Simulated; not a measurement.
Computed with an electronic-structure code, DFT PBE, scalar-relativistic, plane waves, PAW. Settings: cutoff 420 eV, Γ-centred meshes spaced at most about 0.3 Å⁻¹, and about 0.25 Å⁻¹ or finer for metals (2π included), Gaussian smearing. No spin polarisation.

All energies are static (0 K, no zero-point motion).

Two relaxed structures of Zr2W:

A.

```
CELL_PARAMETERS angstrom
4.95653 0.00000 0.00000
-2.47826 4.29248 0.00000
0.00000 0.00000 2.86079
ATOMIC_POSITIONS crystal
Zr 0.00000 0.00000 0.00000
Zr 0.33333 0.66667 0.50000
W 0.66667 0.33333 0.50000
```

B.

```
CELL_PARAMETERS angstrom
4.92770 0.00000 0.00000
-2.46385 4.26751 0.00000
0.00000 0.00000 2.80880
ATOMIC_POSITIONS crystal
Zr 0.33333 0.66667 0.50000
Zr 0.66667 0.33333 0.50000
W 0.00000 0.00000 0.00000
```

Question: Which placement of the atoms is lower in energy, and by how much?

Answer: B is lower, by 35 meV/atom. The two share one framework of sites and differ in which element sits where. A has space group P-6m2 (No. 187), 20.3 Å³/atom and no gap on its mesh; B has space group P6/mmm (No. 191), 19.7 Å³/atom and no gap. Counting all near atoms (those within 1.25 times the shortest distance at each site; a plus sign parts nearer from farther groups; a slash parts the counts of unlike sites), A has Zr 5+6/2+12, W 5+6 and B has Zr 5+6, W 2+12. The denser one is the lower, and pressure would at first widen the difference. Even the lower one lies +0.29 eV/atom against the reference forms of the elements (uncorrected), so neither is stable at this level. Both come from invented guesses. The lowest form computed isn't among them: it has space group I4/mcm (No. 140), 21.5 Å³/atom and lies 101 meV/atom below the best shown.

These runs have no spin–orbit coupling, which can matter for W. Cells relaxed within their symmetry can be saddle points.
